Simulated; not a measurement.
Structure optimisation: rhodium, omega (AlB2-type)

Theory: DFT, r2SCAN, plane waves (500 eV) with PAW, scalar-relativistic. (PAW data from PBE, frozen cores regenerated.)

k-point mesh 9×9×12, Fermi-Dirac smearing 0.1 eV, no spin polarisation. Cell and atoms relax.

Starting structure:

```yaml
crystal:
  lattice:
    - [4.26738, 0.00000, 0.00000]
    - [-2.13369, 3.69566, 0.00000]
    - [0.00000, 0.00000, 2.61590]
  atoms:
    - { symbol: Rh, position: [0.00000, 0.00000, 0.00000] }
    - { symbol: Rh, position: [0.33333, 0.66667, 0.50000] }
    - { symbol: Rh, position: [0.66667, 0.33333, 0.50000] }
```

Q: The pressure at the start is 7.2 GPa. By how much does the volume change?

A: From 13.75 to 14.11 Å³ per atom, 2.6 %. The final cell has a = 4.303 Å, c = 2.640 Å (c/a = 0.614).

Q: How much energy does the relaxation gain?

A: 8.0 meV per atom.

Path of the relaxation (the plane waves are chosen anew near the end, which can shift the energy a little):

| step | E − E(final) (meV/atom) | V (Å³/atom) | P (GPa) | max force (eV/Å) |
| --- | --- | --- | --- | --- |
| 0 | 7.96 | 13.752 | 7.24 | 0.000 |
| 1 | 5.07 | 14.410 | -5.15 | 0.000 |
| 2 | 0.13 | 14.129 | -0.29 | 0.000 |
| 3 | 0.11 | 14.112 | 0.01 | 0.000 |
| 4 | 0.00 | 14.112 | 0.02 | 0.000 |

Cost: the r2SCAN relaxation behind this (3 atoms in its input) took 79 s (wall time) on one thread of Intel Xeon Platinum 8259CL (Skylake/Cascade Lake). The command was `dft run input.yaml --threads 1 --pin off --max-ram 3584MiB --backend cpu --events-out ev --progress --plain --runs-dir out`. The host was shared, and the program was a development build.
